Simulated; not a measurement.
These are results of DFT PBE, scalar-relativistic, plane waves, PAW, and for the lanthanide a 4f-in-core norm-conserving potential, in the program, not measurements. All cells share a 770 eV cutoff and Γ-centred k meshes spaced at most about 0.3 Å⁻¹ (about 0.25 or finer for metals, 2π included). No spin polarisation.

Temperature and zero-point effects are left out.

Problem. Order these relaxed structures of BaErB4 by energy, lowest first, with the energy over the lowest of them.
1.

```cif
data_structure
_symmetry_space_group_name_H-M 'R3m:H'
_symmetry_Int_Tables_number 160
_cell_length_a 5.7269
_cell_length_b 5.7269
_cell_length_c 10.6259
_cell_angle_alpha 90.000
_cell_angle_beta 90.000
_cell_angle_gamma 120.000
_cell_volume 301.81
loop_
_atom_site_label
_atom_site_type_symbol
_atom_site_symmetry_multiplicity
_atom_site_Wyckoff_symbol
_atom_site_fract_x
_atom_site_fract_y
_atom_site_fract_z
_atom_site_occupancy
Ba1 Ba 3 a 0.33333 0.66667 0.66212 1
Er1 Er 3 a 0.33333 0.66667 0.01531 1
B1 B 9 b 0.22972 0.45945 0.23683 1
B2 B 3 a 0.33333 0.66667 0.36208 1
```

2.

```cif
data_structure
_symmetry_space_group_name_H-M 'F-43m'
_symmetry_Int_Tables_number 216
_cell_length_a 7.0916
_cell_length_b 7.0916
_cell_length_c 7.0916
_cell_angle_alpha 90.000
_cell_angle_beta 90.000
_cell_angle_gamma 90.000
_cell_volume 356.64
loop_
_atom_site_label
_atom_site_type_symbol
_atom_site_symmetry_multiplicity
_atom_site_Wyckoff_symbol
_atom_site_fract_x
_atom_site_fract_y
_atom_site_fract_z
_atom_site_occupancy
Ba1 Ba 4 a 0.00000 0.00000 0.00000 1
Er1 Er 4 c 0.25000 0.25000 0.25000 1
B1 B 16 e 0.08676 0.41324 0.91324 1
```

3.

```cif
data_structure
_symmetry_space_group_name_H-M 'P6/mmm'
_symmetry_Int_Tables_number 191
_cell_length_a 3.2735
_cell_length_b 3.2735
_cell_length_c 8.6891
_cell_angle_alpha 90.000
_cell_angle_beta 90.000
_cell_angle_gamma 120.000
_cell_volume 80.64
loop_
_atom_site_label
_atom_site_type_symbol
_atom_site_symmetry_multiplicity
_atom_site_Wyckoff_symbol
_atom_site_fract_x
_atom_site_fract_y
_atom_site_fract_z
_atom_site_occupancy
Ba1 Ba 1 a 0.00000 0.00000 0.00000 1
Er1 Er 1 b 0.00000 0.00000 0.50000 1
B1 B 4 h 0.66667 0.33333 0.28683 1
```

4.

```cif
data_structure
_symmetry_space_group_name_H-M 'P4/mmm'
_symmetry_Int_Tables_number 123
_cell_length_a 5.7939
_cell_length_b 5.7939
_cell_length_c 4.5880
_cell_angle_alpha 90.000
_cell_angle_beta 90.000
_cell_angle_gamma 90.000
_cell_volume 154.02
loop_
_atom_site_label
_atom_site_type_symbol
_atom_site_symmetry_multiplicity
_atom_site_Wyckoff_symbol
_atom_site_fract_x
_atom_site_fract_y
_atom_site_fract_z
_atom_site_occupancy
Ba1 Ba 1 d 0.50000 0.50000 0.50000 1
Er1 Er 1 a 0.00000 0.00000 0.00000 1
B1 B 4 k 0.14421 0.14421 0.50000 1
```

Solution. 3 (0 meV/atom), 1 (569 meV/atom), 2 (791 meV/atom), 4 (876 meV/atom). Forms: cell 3 P6/mmm; cell 1 R3m; cell 2 F-43m; cell 4 P4/mmm. Counting B atoms around Ba and Er (those within 1.25 times the shortest such distance or 1.15 times the sum of covalent radii, 1.27 where that leaves under three): cell 3 has Ba 12, Er 12; cell 1 has Ba 13, Er 6; cell 2 has Ba 12, Er 12; cell 4 has Ba 4, Er 8. Cell 3 holds B–B nets (shortest 1.89 Å); cell 1 holds B–B units of three or more atoms (shortest 1.68 Å); cell 2 holds B–B units of three or more atoms (shortest 1.74 Å); cell 4 holds B–B units of three or more atoms (shortest 1.67 Å). All come from invented guesses.

Cells relaxed within their symmetry can be saddle points. Some types were kept out of the candidates beforehand, so the set may lack a known form.

The lanthanide is trivalent by construction, without f bands, f moments or other valences.
